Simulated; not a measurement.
# PaAs (rocksalt structure)

Computed with an electronic-structure code (plane waves, PAW, 420 eV cutoff): PBE+U (U_eff = 2 eV on Pa 5f), scalar-relativistic, collinear spin, 8×8×8 k-mesh, Gaussian smearing of 0.05 eV. The datasets are the program's generated set soft_2.

```xyz
2
Lattice="0.0000 2.9594 2.9594 2.9594 0.0000 2.9594 2.9594 2.9594 0.0000" Properties=species:S:1:pos:R:3 pbc="T T T"
Pa    2.9594    2.9594    2.9594
As    0.0000    0.0000    0.0000
```

The cell was built from a prototype; rock salt is the usual structure of such lanthanide and actinide compounds.

Magnetic state: ferromagnetic, site spin moments Pa 0.90 μB.

The pressure at this geometry is -0.9 GPa.

**Question.** Which orbitals carry the states at the Fermi level, and how many states are there?

**Answer.** Within 0.1 eV of it: Pa 5f 49 %, Pa 6d 42 % (shares among the projected shells). The density of states at the Fermi level is about 1.9 states/eV per cell, averaged over 0.3 eV.

Density of states (tetrahedra, averaged over 0.3 eV; states/eV per cell of 2 atoms; energy in eV from the Fermi level):

```csv
E (eV),DOS
-5.50,0.0
-5.20,0.1
-4.90,0.5
-4.60,1.1
-4.30,1.4
-4.00,1.3
-3.70,1.0
-3.40,1.2
-3.10,3.2
-2.80,4.3
-2.50,3.8
-2.20,1.4
-1.90,0.5
-1.60,0.2
-1.30,0.9
-1.00,2.2
-0.70,0.6
-0.40,1.2
-0.10,1.7
0.20,2.0
0.50,2.1
0.80,5.3
1.10,9.8
1.40,10.3
1.70,7.2
```

With a Hubbard U or exact exchange the result depends on the state in which the open shell ends, and a lower one can't be excluded. These numbers lack spin–orbit coupling. The order of the orbitals lowers the symmetry, along an axis that is one of several equivalent ones. Site moments are of spin, integrated over atomic spheres. No antiparallel order was tried.

Timing: of two timed runs behind this (inputs of 2 atoms), the shorter took 52 s of wall time and the longer 1.7 min, on 2 threads (processor not recorded). For example: PBE+U single point, 52 s. The program was a development build.
